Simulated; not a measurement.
Kick test of a cell of ZrTiN2

The structure comes from a generated guess, relaxed at this level; another structure or a mixture of phases may lie lower.

Method: DFT PBE, scalar-relativistic, plane waves, PAW. Settings: cutoff 420 eV, Γ-centred mesh 18×18×10 on the computed 4-atom cell, Gaussian smearing of 0.10 eV; no spin polarisation.

The cell below (4 atoms, space group P-6m2 (No. 187)) is relaxed within its symmetry.

```xyz
4
Lattice="3.0750 0.0000 0.0000 -1.5375 2.6631 0.0000 0.0000 0.0000 5.3124" Properties=species:S:1:pos:R:3 pbc="T T T"
Zr    1.5375    0.8877    2.6562
Ti    0.0000    1.7754    0.0000
N     0.0000    0.0000    4.0513
N     0.0000    0.0000    1.2612
```

For the test a repeat of it with 8 atoms (edges 3.08, 5.31, 5.33 Å) was strained at random (σ = 1.5 % a component), the atoms were moved at random (σ = 0.10 Å), and all was relaxed again on a coarse 8×4×4 mesh (in the run’s order of axes) with 0.20 eV smearing, with no symmetry imposed.

Question: Is the structure stable against such a distortion?

Answer: It returns, within 1 meV/atom of the unmoved cell on that mesh and with the same symmetry when read at 0.1 Å (Amm2 at 0.01 Å, so small strains and shifts remain). So it is stable against the distortions that fit this cell and that this random move excites. Modes that don't fit the cell aren't tested.

Wall time of the runs, where recorded: PBE single point (8 atoms), 14 s; PBE cell relaxation (2 runs, 4 to 8 atoms), 97 s to 3.9 min each. They ran on one thread of Intel Xeon Platinum 8259CL (Skylake/Cascade Lake). The times give a sense of scale, and aren't a controlled comparison. The hosts were shared with other jobs. The program was a development build.
